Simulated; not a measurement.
All numbers below come from DFT PBE, scalar-relativistic, plane waves, PAW. Settings: cutoff 420 eV, Γ-centred meshes spaced at most about 0.3 Å⁻¹, and about 0.25 Å⁻¹ or finer for metals (2π included), Gaussian smearing. No spin polarisation.

All energies are static (0 K, no zero-point motion).

Compare these two cells of InGa3As2, each relaxed at this level.

A.

```xyz
6
Lattice="2.8414 -4.8316 0.0000 2.8414 4.8316 0.0000 0.0000 0.0000 4.8431" Properties=species:S:1:pos:R:3 pbc="T T T"
In    2.8414    0.0000    0.0000
Ga    2.8414    3.2415    0.0000
Ga    2.8414   -3.2415    0.0000
Ga    0.0000    0.0000    2.4216
As    1.4207    2.4158    2.4216
As    1.4207   -2.4158    2.4216
```

B.

```xyz
6
Lattice="2.6163 1.5105 5.8223 -2.6163 1.5105 5.8223 0.0000 -3.0211 5.8223" Properties=species:S:1:pos:R:3 pbc="T T T"
In    0.0000    0.0000    8.7335
Ga   -1.3082   -0.7553    5.8223
Ga    1.3082   -0.7553    5.8223
Ga    0.0000    1.5105    5.8223
As    0.0000    0.0000   14.2278
As    0.0000    0.0000    3.2391
```

Problem. Which is lower in energy, and by how much?

Solution. A is lower, by 113 meV/atom. A has space group Cmmm (No. 65), 22.2 Å³/atom and no gap on its mesh; B has space group R-3m (No. 166), 23.0 Å³/atom and no gap. Counting As atoms around Ga and In (those within 1.25 times the shortest such distance or 1.15 times the sum of covalent radii, 1.27 where that leaves under three; the shortest distance is added where it exceeds 1.18 times the sum of covalent radii; a slash parts the counts of unlike sites), A has In 8 from 3.7 Å, Ga 4/4 from 2.9 Å and B has In 6, Ga 2 from 3.0 Å. The denser one is the lower, and pressure would at first widen the difference. Even the lower one lies +0.14 eV/atom against the reference forms of the elements (uncorrected), so neither is stable at this level. Both come from invented guesses. The lowest form computed isn't among them: it has space group P4/mmm (No. 123), 20.9 Å³/atom and lies 29 meV/atom below the best shown.

Cells relaxed within their symmetry can be saddle points. Some candidate types were left out of the draw beforehand, so a known form may be missing.
